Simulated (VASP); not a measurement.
# AlP (Imm2) in VASP: notebook, part 2 of 2

VASP 6.6.1. The steps go on from the part before.

## Step 4: Band structure, HSE06

The input, POSCAR:

```
AlP                                     
1.0
    3.8699723759      0.0000000000      0.0000000000
    0.0000000000      5.4729674200      0.0000000000
    0.0000000000      0.0000000000      3.9413283394
  Al              P             
     2     2
Direct
     1.0000000000000000    0.0000000000000000    0.0000000000000000
     0.5000000000000000    0.5000000000000000    0.5000000000000000
     0.0000000000000000    0.2500000000000000    0.5000000000000000
     0.5000000000000000    0.7500000000000000    1.0000000000000000
```

The input, INCAR.step1:

```
PREC     = Accurate       # precision mode
ENCUT    = 520            # plane-wave cutoff, eV
EDIFF    = 1E-5           # SCF threshold, eV
ISMEAR   = 0              # smearing method
SIGMA    = 0.02           # smearing width, eV
LREAL    = False          # projectors in reciprocal space
LASPH    = True           # aspherical terms in the spheres
NELM     = 60             # most SCF steps
ALGO     = Normal         # electronic algorithm
ISIF     = 2              # what is computed and relaxed
LWAVE    = True           # write WAVECAR
LCHARG   = False          # write CHGCAR
GGA      = PE             # functional
KPAR     = 4
```

The input, INCAR.step2:

```
PREC     = Accurate       # precision mode
ENCUT    = 520            # plane-wave cutoff, eV
EDIFF    = 1E-7           # SCF threshold, eV
ISMEAR   = 0              # smearing method
SIGMA    = 0.02           # smearing width, eV
LREAL    = False          # projectors in reciprocal space
LASPH    = True           # aspherical terms in the spheres
NELM     = 60             # most SCF steps
ALGO     = Normal         # electronic algorithm
ISIF     = 2              # what is computed and relaxed
LWAVE    = False          # write WAVECAR
LCHARG   = False          # write CHGCAR
GGA      = PE             # functional
LHFCALC  = True           # exact exchange
HFSCREEN = 0.2            # screening, 1/A
PRECFOCK = Normal       
ISTART   = 1            
KPAR     = 4
```

The input, KPOINTS:

```
Automatic mesh
0
Gamma
  5 4 5
```

The input, KPOINTS_OPT:

```
path GXMGZRAZ,XR,MA
10
line-mode
reciprocal
 0.0000000000  0.0000000000  0.0000000000  G
 0.0000000000  0.0000000000 -0.5000000000  X

 0.0000000000  0.0000000000 -0.5000000000  X
-0.5000000000  0.0000000000 -0.5000000000  M

-0.5000000000  0.0000000000 -0.5000000000  M
 0.0000000000  0.0000000000  0.0000000000  G

 0.0000000000  0.0000000000  0.0000000000  G
 0.0000000000 -0.5000000000  0.0000000000  Z

 0.0000000000 -0.5000000000  0.0000000000  Z
 0.0000000000 -0.5000000000 -0.5000000000  R

 0.0000000000 -0.5000000000 -0.5000000000  R
-0.5000000000 -0.5000000000 -0.5000000000  A

-0.5000000000 -0.5000000000 -0.5000000000  A
 0.0000000000 -0.5000000000  0.0000000000  Z

 0.0000000000  0.0000000000 -0.5000000000  X
 0.0000000000 -0.5000000000 -0.5000000000  R

-0.5000000000  0.0000000000 -0.5000000000  M
-0.5000000000 -0.5000000000 -0.5000000000  A
```

The run is started by

```sh
> cat potpaw_PBE.64/Al/POTCAR potpaw_PBE.64/P/POTCAR > POTCAR
> cp INCAR.step1 INCAR
> mpirun -np 4 vasp_std > vasp.out
> cp INCAR.step2 INCAR
> mpirun -np 4 vasp_std > vasp.out
```

Wall time 12 min (4 MPI ranks of Intel Xeon 6975P-C (Granite Rapids), shared host); peak memory 0.37 GiB.

The run converged. Its results:

```yaml
Free_energy: -24.0409 eV
Pressure: -1.7 GPa
Largest_force: 0.136 eV/Å
Band_gap_on_the_k_mesh: 2.26 eV
Band_gap_along_the_path: 2.26 eV
```

Forces on the atoms (eV/Å):
```
Al   0.000  0.136  0.000
Al   0.000  0.136  0.000
P    0.000 -0.136  0.000
P    0.000 -0.136  0.000
```

Stress tensor (GPa, compression positive):
```
-0.21  0.00  0.00
 0.00 -1.39  0.00
 0.00  0.00 -3.40
```

Levels at the corners of the path, in eV from the valence-band top:
| point | band 4 | band 5 | band 6 | band 7 | band 8 | band 9 | band 10 | band 11 | band 12 |
| --- | --- | --- | --- | --- | --- | --- | --- | --- | --- |
| Γ | -2.43 | -2.26 | -0.07 | -0.02 | 0.00 | 2.26 | 3.18 | 3.96 | 5.33 |
| X | -4.70 | -3.02 | -3.02 | -0.94 | -0.94 | 4.61 | 4.61 | 7.09 | 7.10 |
| X | -4.70 | -3.02 | -3.02 | -0.94 | -0.94 | 4.61 | 4.61 | 7.10 | 7.22 |
| M | -5.83 | -2.27 | -2.27 | -2.27 | -2.27 | 2.32 | 2.32 | 3.25 | 3.25 |
| M | -5.83 | -2.27 | -2.27 | -2.27 | -2.27 | 2.32 | 2.32 | 3.25 | 3.25 |
| Γ | -2.43 | -2.26 | -0.07 | -0.02 | 0.00 | 2.26 | 3.18 | 3.96 | 5.37 |
| Γ | -2.43 | -2.26 | -0.07 | -0.02 | 0.00 | 2.26 | 3.18 | 3.96 | 5.32 |
| Z | -3.13 | -1.51 | -1.51 | -1.37 | -1.37 | 3.60 | 3.60 | 4.93 | 4.93 |
| Z | -3.13 | -1.51 | -1.51 | -1.37 | -1.37 | 3.60 | 3.60 | 4.93 | 4.93 |
| R | -6.02 | -0.86 | -0.86 | -0.78 | -0.78 | 3.61 | 3.61 | 5.74 | 5.78 |
| R | -6.02 | -0.86 | -0.86 | -0.78 | -0.78 | 3.61 | 3.61 | 5.74 | 5.75 |
| A | -5.41 | -3.40 | -3.40 | -3.00 | -3.00 | 5.21 | 5.21 | 6.97 | 7.03 |
| A | -5.41 | -3.40 | -3.40 | -3.00 | -3.00 | 5.21 | 5.21 | 6.99 | 7.01 |
| Z | -3.13 | -1.51 | -1.51 | -1.37 | -1.37 | 3.60 | 3.60 | 4.93 | 4.93 |
| X | -4.70 | -3.02 | -3.02 | -0.94 | -0.94 | 4.61 | 4.61 | 7.09 | 7.29 |
| R | -6.02 | -0.86 | -0.86 | -0.78 | -0.78 | 3.61 | 3.61 | 5.74 | 5.79 |
| M | -5.83 | -2.27 | -2.27 | -2.27 | -2.27 | 2.32 | 2.32 | 3.25 | 3.25 |
| A | -5.41 | -3.40 | -3.40 | -3.00 | -3.00 | 5.21 | 5.21 | 6.97 | 7.09 |

Caveat: the PAW data sets were made with another functional, which shifts forces and pressure a little.

## Step 5: Band structure, PBE0

POSCAR is that of step 4.

INCAR.step1 is that of step 4.

INCAR.step2, as its differences from that of step 4:

```diff
@@ -14,5 +14,6 @@
 LHFCALC  = True           # exact exchange
-HFSCREEN = 0.2            # screening, 1/A
+AEXX     = 0.25           # exact-exchange fraction
 PRECFOCK = Normal       
 ISTART   = 1            
+HFRCUT   = -1           
 KPAR     = 4
```

KPOINTS is that of step 4.

KPOINTS_OPT is that of step 4.

The run is started by

```sh
> cat potpaw_PBE.64/Al/POTCAR potpaw_PBE.64/P/POTCAR > POTCAR
> cp INCAR.step1 INCAR
> mpirun -np 4 vasp_std > vasp.out
> cp INCAR.step2 INCAR
> mpirun -np 4 vasp_std > vasp.out
```

It took 14 min on 4 MPI ranks of Intel Xeon 6975P-C (Granite Rapids), shared host; peak memory 0.3 GiB.

Results (log left out):

```yaml
Free_energy: -25.7716 eV
Pressure: -1.8 GPa
Largest_force: 0.137 eV/Å
Band_gap_on_the_k_mesh: 2.92 eV
Band_gap_along_the_path: 2.92 eV
```

Forces on the atoms (eV/Å):
```
Al   0.000  0.137  0.000
Al   0.000  0.137  0.000
P    0.000 -0.137  0.000
P    0.000 -0.137  0.000
```

Stress tensor (GPa, compression positive):
```
-0.37  0.00  0.00
 0.00 -1.47  0.00
 0.00  0.00 -3.55
```

Levels at the corners of the path, in eV from the valence-band top:
```
point  band 6  band 7  band 8  band 9  band 10  band 11
    Γ   -0.10   -0.04    0.00    2.92     3.85     4.60
    X   -3.09   -0.98   -0.98    5.29     5.29     7.78
    X   -3.09   -0.98   -0.98    5.29     5.29     7.78
    M   -2.32   -2.30   -2.30    2.95     2.95     3.90
    M   -2.32   -2.30   -2.30    2.95     2.95     3.90
    Γ   -0.10   -0.04    0.00    2.92     3.85     4.60
    Γ   -0.10   -0.04    0.00    2.92     3.85     4.60
    Z   -1.56   -1.42   -1.42    4.27     4.27     5.61
    Z   -1.56   -1.42   -1.42    4.27     4.27     5.61
    R   -0.90   -0.79   -0.79    4.26     4.26     6.42
    R   -0.90   -0.79   -0.79    4.26     4.26     6.42
    A   -3.47   -3.07   -3.07    5.88     5.88     7.67
    A   -3.47   -3.07   -3.07    5.88     5.88     7.69
    Z   -1.56   -1.42   -1.42    4.27     4.27     5.61
    X   -3.09   -0.98   -0.98    5.29     5.29     7.78
    R   -0.90   -0.79   -0.79    4.26     4.26     6.42
    M   -2.32   -2.30   -2.30    2.95     2.95     3.90
    A   -3.47   -3.07   -3.07    5.88     5.88     7.67
```

Caveat: the PAW data sets were made with another functional, which shifts forces and pressure a little.

## Step 6: Band structure, LDA

This run uses another cell than the first one, of 20.21 Å³/atom, 0.968 times its volume.

The input, INCAR:

```
SYSTEM = AlP
ALGO = Normal
EDIFF = 1E-6
ENCUT = 520
ISIF = 2
ISMEAR = 0
LASPH = .TRUE.
LCHARG = .FALSE.
LREAL = .FALSE.
LWAVE = .FALSE.
NBANDS = 16
NELM = 100
PREC = Accurate
SIGMA = 0.02
```

The input, KPOINTS:

```
k-points
0
G
  6 5 6
  0 0 0
```

The input, POSCAR:

```
AlP                                     
1.0
    3.8624266839      0.0000000000      0.0000000000
    0.0000000000      5.4622962000      0.0000000000
    0.0000000000      0.0000000000      3.8319085835
  Al              P             
     2     2
Direct
     0.0000000000000000    0.9994043472298082    0.0000000000000000
     0.5000000000000000    0.4994043472298081    0.5000000000000000
     0.0000000000000000    0.2505956527701918    0.5000000000000000
     0.5000000000000000    0.7505956527701918    0.0000000000000000
```

The input, KPOINTS_OPT:

```
path GXSYGZURTZ,YT,UX,SR
10
line-mode
reciprocal
 0.0000000000  0.0000000000  0.0000000000  G
-0.5000000000  0.0000000000  0.0000000000  X

-0.5000000000  0.0000000000  0.0000000000  X
-0.5000000000  0.0000000000 -0.5000000000  S

-0.5000000000  0.0000000000 -0.5000000000  S
 0.0000000000  0.0000000000 -0.5000000000  Y

 0.0000000000  0.0000000000 -0.5000000000  Y
 0.0000000000  0.0000000000  0.0000000000  G

 0.0000000000  0.0000000000  0.0000000000  G
 0.0000000000 -0.5000000000  0.0000000000  Z

 0.0000000000 -0.5000000000  0.0000000000  Z
-0.5000000000 -0.5000000000  0.0000000000  U

-0.5000000000 -0.5000000000  0.0000000000  U
-0.5000000000 -0.5000000000 -0.5000000000  R

-0.5000000000 -0.5000000000 -0.5000000000  R
 0.0000000000 -0.5000000000 -0.5000000000  T

 0.0000000000 -0.5000000000 -0.5000000000  T
 0.0000000000 -0.5000000000  0.0000000000  Z

 0.0000000000  0.0000000000 -0.5000000000  Y
 0.0000000000 -0.5000000000 -0.5000000000  T

-0.5000000000 -0.5000000000  0.0000000000  U
-0.5000000000  0.0000000000  0.0000000000  X

-0.5000000000  0.0000000000 -0.5000000000  S
-0.5000000000 -0.5000000000 -0.5000000000  R
```

Potentials or basis: VASP PAW LDA potentials, release 64 (Al, P).

The run is started by

```sh
> cat potpaw_LDA.64/Al/POTCAR potpaw_LDA.64/P/POTCAR > POTCAR
> mpirun -np 1 vasp_std > vasp.out
```

It took 54 s on 1 thread of Intel Xeon 6975P-C (Granite Rapids), shared host; peak memory 0.21 GiB.

The run converged. Its results:

```yaml
Free_energy: -22.8181 eV
Pressure: -0.6 GPa
Band_gap_on_the_k_mesh: 1.38 eV
Band_gap_along_the_path: 1.38 eV
```

Stress tensor (GPa, compression positive):
```
-1.00  0.00  0.00
 0.00 -0.87  0.00
 0.00  0.00 -0.01
```

Levels at the corners of the path, in eV from the valence-band top:
```csv
point,band 6,band 7,band 8,band 9,band 10,band 11
Γ,-0.07,-0.05,0.00,1.40,2.32,3.13
X,-2.95,-0.84,-0.84,3.68,3.68,5.96
X,-2.95,-0.84,-0.84,3.68,3.68,5.96
S,-2.18,-2.18,-2.18,1.38,1.38,2.28
S,-2.18,-2.18,-2.18,1.38,1.38,2.28
Y,-2.93,-0.91,-0.91,3.60,3.60,5.90
Y,-2.93,-0.91,-0.91,3.60,3.60,5.90
Γ,-0.07,-0.05,0.00,1.40,2.32,3.13
Γ,-0.07,-0.05,0.00,1.40,2.32,3.13
Z,-1.38,-1.29,-1.29,2.71,2.71,3.93
Z,-1.38,-1.29,-1.29,2.71,2.71,3.93
U,-0.82,-0.76,-0.76,2.68,2.68,4.68
U,-0.82,-0.76,-0.76,2.68,2.68,4.68
R,-3.28,-2.92,-2.92,4.15,4.15,5.81
R,-3.28,-2.92,-2.92,4.15,4.15,5.81
T,-0.84,-0.83,-0.83,2.62,2.62,4.67
T,-0.84,-0.83,-0.83,2.62,2.62,4.67
Z,-1.38,-1.29,-1.29,2.71,2.71,3.93
Y,-2.93,-0.91,-0.91,3.60,3.60,5.90
T,-0.84,-0.83,-0.83,2.62,2.62,4.67
U,-0.82,-0.76,-0.76,2.68,2.68,4.68
X,-2.95,-0.84,-0.84,3.68,3.68,5.96
S,-2.18,-2.18,-2.18,1.38,1.38,2.28
R,-3.28,-2.92,-2.92,4.15,4.15,5.81
```

LDA gaps usually lie below the measured ones, often by a third to a half.

## Step 7: Overview

```csv
level,potentials or basis,spin,cell,k mesh,grid for exact exchange (PRECFOCK),screening parameter,exchange at q = 0,gap on the mesh (eV),pressure (GPa),largest force (eV/Å)
PBE,"VASP PAW PBE potentials, release 64 (Al, P)",off,"Imm2, 20.87 Å³/atom",6 × 5 × 6,-,-,-,1.56,0.0,0.14
PBE,"VASP PAW PBE potentials, release 64 (Al, P)","non-collinear, zero start, SOC","Imm2, 20.87 Å³/atom",6 × 5 × 6,-,-,-,-,0.0,0.14
HSE06,"VASP PAW PBE potentials, release 64 (Al, P)",off,"Imm2, 20.87 Å³/atom",5 × 4 × 5,Normal,0.2 1/A,-,2.26,-1.7,0.14
PBE0,"VASP PAW PBE potentials, release 64 (Al, P)",off,"Imm2, 20.87 Å³/atom",5 × 4 × 5,Normal,-,truncated,2.92,-1.8,0.14
LDA,"VASP PAW LDA potentials, release 64 (Al, P)",off,"Imm2, 20.21 Å³/atom",6 × 5 × 6,-,-,-,1.38,-0.6,-
```

Alike in all rows: task band structure; cutoff (eV) 520; smearing gaussian 0.02 eV.

Caveats: the PAW data sets were made with another functional, which shifts forces and pressure a little (some runs).

Absolute energies hang on the potentials; compare differences alone.
